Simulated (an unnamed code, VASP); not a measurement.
# HCl in VASP and in the unnamed code

```
Cl H
1.0
     8.49019    0.00000    0.00000
     0.00000    8.49019    0.00000
     0.00000    0.00000    8.49019
Cl H
12 12
Direct
  0.58442 0.59412 0.95404
  0.05154 0.18629 0.40460
  0.00932 0.60429 0.60036
  0.61244 0.12297 0.31440
  0.15947 0.48574 0.01373
  0.62960 0.59458 0.40914
  0.29719 0.83988 0.21127
  0.16346 0.97038 0.77114
  0.82150 0.24327 0.87655
  0.88320 0.84712 0.12635
  0.39964 0.33829 0.65429
  0.59297 0.93372 0.67864
  0.66121 0.46510 0.92647
  0.04341 0.28660 0.29212
  0.04317 0.74321 0.65308
  0.71573 0.02703 0.25531
  0.27214 0.45695 0.91564
  0.75776 0.61250 0.48986
  0.25790 0.71012 0.14139
  0.30700 0.94425 0.72796
  0.72323 0.14188 0.81936
  0.02105 0.89985 0.16519
  0.48606 0.44252 0.58324
  0.59330 0.00845 0.54370
```

Alike in both runs: functional r2SCAN; k mesh 1 × 1 × 1; occupations fermi-dirac, width 0.05 eV; no spin polarisation.

The unnamed code relaxed the structure, and its values are those at the end. VASP's run is a single point on that final structure, the one shown.

|  | VASP | unnamed code |
| --- | --- | --- |
| version | VASP 6.6.1 | unnamed code |
| potentials or method | VASP PAW PBE potentials, release 64 (Cl, H) | scalar-relativistic, plane waves, PAW |
| plane-wave cutoff (eV) | 520 | 500 |
| valence electrons in the cell | 96 | 96 |

|  | VASP | unnamed code | unnamed code less VASP |
| --- | --- | --- | --- |
| gap on the k mesh at the Fermi level (eV) | 6.20 | 6.18 | -0.017 |
| rms of the force components (eV/Å) | 0.057 | 0.019 | -0.0379 |

The unnamed code warned: «xc_potential_rough_in_thin_density».

Caveats: the PAW data sets were made with another functional, which shifts forces and pressure a little (VASP). r2SCAN opens gaps a little over a GGA but as a rule still falls short of measured ones.

Run times:

- unnamed code: 168 s of wall time on 1 thread of an Intel Xeon 6975P-C (Granite Rapids), started by `dft run input.yaml --threads 1 --pin off --max-ram 3072MiB --backend cpu --events-out ev --progress --plain --runs-dir out`.

Each time is that of a single run on a host shared with other jobs, which can slow it. The unnamed code's time covers its whole relaxation, of 15 steps. The unnamed code was a development build.
